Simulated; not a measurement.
Level of theory: DFT PBE, scalar-relativistic, plane waves, PAW. All cells share a 420 eV cutoff and Γ-centred k meshes spaced about 0.3 Å⁻¹ or finer (0.25 for metals, 2π included). No spin polarisation in the final relaxations.

These are static total energies at zero pressure. All come from trial cells, and lower structures may exist.

Question: These unrelaxed guesses for Mo2Cl are each relaxed within their symmetry. Order them by the energy at which they end, lowest first.
A.

```
CELL_PARAMETERS angstrom
3.20000 0.00000 0.00000
-1.60000 2.77128 0.00000
0.00000 0.00000 6.40000
ATOMIC_POSITIONS crystal
Mo 0.33333 0.66667 0.29000
Mo 0.66667 0.33333 0.71000
Cl 0.00000 0.00000 0.00000
```

B.

```
CELL_PARAMETERS angstrom
3.20000 0.00000 0.00000
0.00000 3.20000 0.00000
0.00000 0.00000 11.20000
ATOMIC_POSITIONS crystal
Mo 0.50000 0.00000 0.79200
Mo 0.00000 0.50000 0.93000
Mo 0.00000 0.50000 0.20800
Mo 0.50000 0.00000 0.07000
Cl 0.00000 0.50000 0.66700
Cl 0.50000 0.00000 0.33300
```

C.

```
CELL_PARAMETERS angstrom
3.06640 0.00000 0.00000
-1.53320 2.65558 0.00000
0.00000 0.00000 13.59438
ATOMIC_POSITIONS crystal
Mo 0.00000 0.00000 0.76000
Mo 0.00000 0.00000 0.24000
Mo 0.33333 0.66667 0.08000
Mo 0.66667 0.33333 0.92000
Cl 0.33333 0.66667 0.62800
Cl 0.66667 0.33333 0.37200
```

Answer: B (ends in P4/nmm, 0 meV/atom), C (ends in P-3m1, 13 meV/atom), A (ends in P-3m1, 138 meV/atom).

For metals, differences of a few meV/atom aren't resolved. Weakly bound directions are ill-defined at this level, which has no dispersion term (P4/nmm, P-3m1 at 19.0 Å³/atom), and this can change margins and order among such cells. In P-3m1 at 18.1 Å³/atom an odd number of electrons in the primitive cell allows no gap without spin; a larger cell or a magnetic state could open one. Cells relaxed within their symmetry can be saddle points. Some structure types and database cells were kept out of the candidates from the start, so a known form may be missing.

Time and hardware: 6 of the runs behind this (PBE cell relaxation; inputs of 3 to 6 atoms) took 35 s to 5.8 min of wall time each (median 2.2 min), on one thread of AMD EPYC (Zen 3). Launch command: `dft run input.yaml --threads 1 --pin off --max-ram 2560MiB --backend cpu --events-out ev --progress --plain --runs-dir out`. The hosts were shared, so the times are rough. The program was a development build.
